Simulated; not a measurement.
**Sn5Se2S3 (R-3m) at 3 levels of theory**

One geometry, relaxed with PBE; plane waves with PAW potentials, scalar-relativistic. No spin polarisation. Gaps are the least over mesh and band path; pressure is positive in compression.

```
Sn Se S
1.0
     2.09863    1.21165   17.12149
    -2.09863    1.21165   17.12149
     0.00000   -2.42329   17.12149
Sn Se S
5 2 3
Direct
  0.19891 0.19891 0.19891
  0.80109 0.80109 0.80109
  0.39783 0.39783 0.39783
  0.00000 0.00000 0.00000
  0.60217 0.60217 0.60217
  0.09949 0.09949 0.09949
  0.90051 0.90051 0.90051
  0.50000 0.50000 0.50000
  0.69894 0.69894 0.69894
  0.30106 0.30106 0.30106
```

| level | cutoff (eV) | k mesh | gap (eV) | pressure (GPa) |
| --- | --- | --- | --- | --- |
| PBE | 420 | 12×12×12 | 0.10 | 0.0 |

Q: What comes out on the same cell with r2SCAN, LDA?

A:
```tsv
level	cutoff (eV)	k mesh	gap (eV)	pressure (GPa)
r2SCAN	500	12×12×12	0.01	-1.1
LDA	420	12×12×12	0.14	-4.3
```

The structure comes from a generated guess; another structure or a mixture of phases may lie lower.

Time and hardware: 4 of the runs behind this (inputs of 10 atoms) needed 9.2 to 16 min of wall time each, on 4 threads of Intel Xeon at 2.5 GHz (Skylake/Cascade Lake). For example: LDA single point, 9.2 min; r2SCAN single point, 16 min. Each time covers all that its run computed. The hosts were shared, and the program was a development build.
